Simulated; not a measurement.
Suppose CuPtC6N6 takes space group Fm-3m (No. 225), with Cu on 4b; Pt on 4a; C on 24e; N on 24e. A trial structure of CuPtC6N6 was built thus: cyanide-bridged rock-salt net of two metals, 0 guest cations a cell.

The calculation used an electronic-structure code, DFT PBE, scalar-relativistic, plane waves, PAW. Cutoff 420 eV, Γ-centred mesh, Gaussian smearing, collinear spin.

Energies over the elements count from the elements' standard structures at the same level (N₂ as a molecule), with no fitted energy shifts.

Question: Give the relaxed lattice parameters and positions.

Answer:

Space group Fm-3m (No. 225). a = 10.552 Å, b = 10.552 Å, c = 10.552 Å, α = 90.00°, β = 90.00°, γ = 90.00°
```tsv
atom	site	symmetry	x	y	z
Cu	4b	m-3m	0.5000	0.0000	0.0000
Pt	4a	m-3m	0.0000	0.0000	0.0000
C	24e	4m.m	0.1914	0.0000	0.0000
N	24e	4m.m	0.3013	0.0000	0.0000
```

Cu is surrounded by 6 N at 2.10 Å; Pt is surrounded by 6 C at 2.02 Å; C is surrounded by 1 N at 1.16 Å and 1 Pt at 2.02 Å; N is surrounded by 1 C at 1.16 Å and 1 Cu at 2.10 Å. Another local minimum with the same sites may exist.

Question: Where does its energy lie, and is it a metal?

Answer: The energy over the elements is +0.49 eV/atom. The gap on the 6×6×6 mesh of the 14-atom cell is 0 eV (a metal), the net moment per atom is 0.07 μB and the moment by site is Cu 0.7 μB. It can't be a ground state, since the elements alone are lower.

The last run used collinear spin and Gaussian smearing of 0.10 eV. These runs have no spin–orbit coupling, which can matter for Pt. The reference form of C is held partly by dispersion forces, which this level lacks. The magnetic state reached may not be the lowest. Symmetry constrained the relaxation, so the result can be a saddle point. Site moments count only spheres around the atoms; the net moment includes the space between them.

Wall time of the runs with 14 atoms in the input, where recorded: PBE single point, 13 s; PBE cell relaxation (2 runs), 59 to 78 s each. They ran on one thread of Intel Xeon 6975P-C (Granite Rapids). Launch command: `dft run input.yaml --threads 1 --pin off --max-ram 2560MiB --backend cpu --events-out ev --progress --plain --runs-dir out`. Each time covers all that its run computed. The hosts were shared with other jobs. The program was a development build.
